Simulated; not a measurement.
Method: DFT PBE, scalar-relativistic, plane waves, PAW. Cutoff 420 eV, Γ-centred 18×18×1 mesh (4-atom cell), Gaussian smearing of 0.10 eV, collinear spin.

Energies over the elements count from the elements' standard structures at the same level (O₂ as a molecule), with no fitted energy shifts.

Q: Suggest a trial structure for a two-dimensional metal made of Cu and O, with a formation energy near −0.34 eV/atom and about 2.2 Å² per atom, in a cell of 4 atoms.

A: CuO, layer group p-3m1 (No. 72). Only a and b repeat, and vacuum parts the sheet from its images along c. Cu at height 0.08 Å has 3 O at 1.84 Å; O at height 0.00 Å has 3 Cu at 1.84 Å.

```yaml
crystal:
  periodic: [true, true, false]
  lattice:
    - [3.19214, 0.00000, 0.00000]
    - [-1.59607, 2.76447, 0.00000]
    - [0.00000, 0.00000, 33.39007]
  atoms:
    - { symbol: Cu, position: [0.00000, 0.00000, 0.24039] }
    - { symbol: Cu, position: [0.00000, 0.00000, 0.32864] }
    - { symbol: O, position: [0.66667, 0.33333, 0.23789] }
    - { symbol: O, position: [0.33333, 0.66667, 0.33114] }
```

| Property | Result |
| --- | --- |
| Area per atom | 2.21 Å² |
| Thickness between the outermost nuclei | 3.11 Å |
| Formation energy | −0.34 eV/atom |
| Gap on the 18×18×1 mesh of the 4-atom cell | 0 eV (a metal) |
| Net moment per atom | 0.04 μB |
| Moment by site | all under 0.1 μB |

The structure comes from a generated guess, relaxed at this level; another structure or a mixture of phases may lie lower. Other answers may fit too; this one was computed.

In such compounds of Cu a zero gap at this level may well be an artefact, since no Hubbard U is applied. Symmetry constrained the relaxation, so the result can be a saddle point. Site moments count only spheres around the atoms; the net moment includes the space between them.

Wall-clock times with 4 atoms in the input, where recorded: PBE single point, 7.9 s; PBE cell relaxation (2 runs), 66 s to 1.9 min each. They ran on one thread of AMD EPYC 9R45 (Zen 5). Launch command: `dft run input.yaml --threads 1 --pin off --max-ram 2560MiB --backend cpu --events-out ev --progress --plain --runs-dir out`. The times give a sense of scale, and aren't a controlled comparison. The hosts were shared with other jobs. The program was a development build.
